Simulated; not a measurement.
# Ca2CdSb2: the cost of one run

Program: an electronic-structure code. Level of theory: reference: DFT PBE, plane waves, PAW, scalar-relativistic, no spin polarisation. These are calculated values, not measurements.

1 further run of the same task is left out (set aside as unsound or not needed).

## Step 1: The system as given

Symmetry: Cmc2_1, No. 36, orthorhombic system. Conventional cell: a = 4.445 Å, b = 17.035 Å, c = 7.465 Å, α = 90.00°, β = 90.00°, γ = 90.00°. Ca (site symmetry m) has 5 Sb at 3.07 to 3.26 Å as nearest neighbours. Around Ca (site symmetry m) lie 5 Sb at 3.03 to 3.18 Å and 4 Cd at 3.40 to 3.54 Å. Cd (site symmetry m) has 4 Sb at 2.73 to 2.92 Å as nearest neighbours. Sb (site symmetry m) is surrounded by 2 Cd at 2.83 to 2.92 Å and 6 Ca at 3.14 to 3.26 Å. Sb (site symmetry m) is surrounded by 2 Cd at 2.73 Å and 4 Ca at 3.03 to 3.18 Å.

Structure file:

```cif
data_structure
_symmetry_space_group_name_H-M 'Cmc2_1'
_symmetry_Int_Tables_number 36
_cell_length_a 4.4455
_cell_length_b 17.0354
_cell_length_c 7.4650
_cell_angle_alpha 90.000
_cell_angle_beta 90.000
_cell_angle_gamma 90.000
_cell_volume 565.33
loop_
_atom_site_label
_atom_site_type_symbol
_atom_site_symmetry_multiplicity
_atom_site_Wyckoff_symbol
_atom_site_fract_x
_atom_site_fract_y
_atom_site_fract_z
_atom_site_occupancy
Ca1 Ca 4 a 0.00000 0.29910 0.42792 1
Ca2 Ca 4 a 0.00000 0.46511 0.76894 1
Cd1 Cd 4 a 0.00000 0.09901 0.60833 1
Sb1 Sb 4 a 0.00000 0.06242 0.97878 1
Sb2 Sb 4 a 0.00000 0.32034 0.00470 1
```

## Step 2: Reference

input.yaml

```yaml
crystal:
  lattice:
    - [4.445469, 0.0, 0.0]
    - [2.222735, -8.517682, 0.0]
    - [0.0, 0.0, -7.46502]
  atoms:
    - { symbol: Ca, position: [0.2991, 0.4018, 0.42792] }
    - { symbol: Ca, position: [0.7009, 0.5982, 0.92792] }
    - { symbol: Ca, position: [0.46511, 0.06978, 0.76894] }
    - { symbol: Ca, position: [0.53489, 0.93022, 0.26894] }
    - { symbol: Cd, position: [0.09901, 0.80198, 0.60833] }
    - { symbol: Cd, position: [0.90099, 0.19802, 0.10833] }
    - { symbol: Sb, position: [0.06242, 0.87516, 0.97878] }
    - { symbol: Sb, position: [0.93758, 0.12484, 0.47878] }
    - { symbol: Sb, position: [0.32034, 0.35932, 0.0047] }
    - { symbol: Sb, position: [0.67966, 0.64068, 0.5047] }
  symmetry: { tolerance: 0.0003 }
kpoints:
  mp_grid: { grid: [4, 4, 3], shift: [0, 0, 0] }
magnetization:
  spin_polarized: false
scf:
  occupations: { method: fermi_dirac, width: 0.0411 }
hamiltonian:
  pseudopotentials: { kind: paw }
  xc: pbe
basis:
  ecutwfc: 420
output:
  forces: true
  stress: true
  eigenvalues: true
```

Started as:

```console
$ dft run input.yaml --threads 1 --pin off --max-ram 2560MiB --backend cpu --events-out ev --progress --plain --runs-dir out
```

Q: Estimate wall time and peak memory on 1 thread of Arm Neoverse N1, shared host.

About 49 s, with a peak of 0.58 GiB.
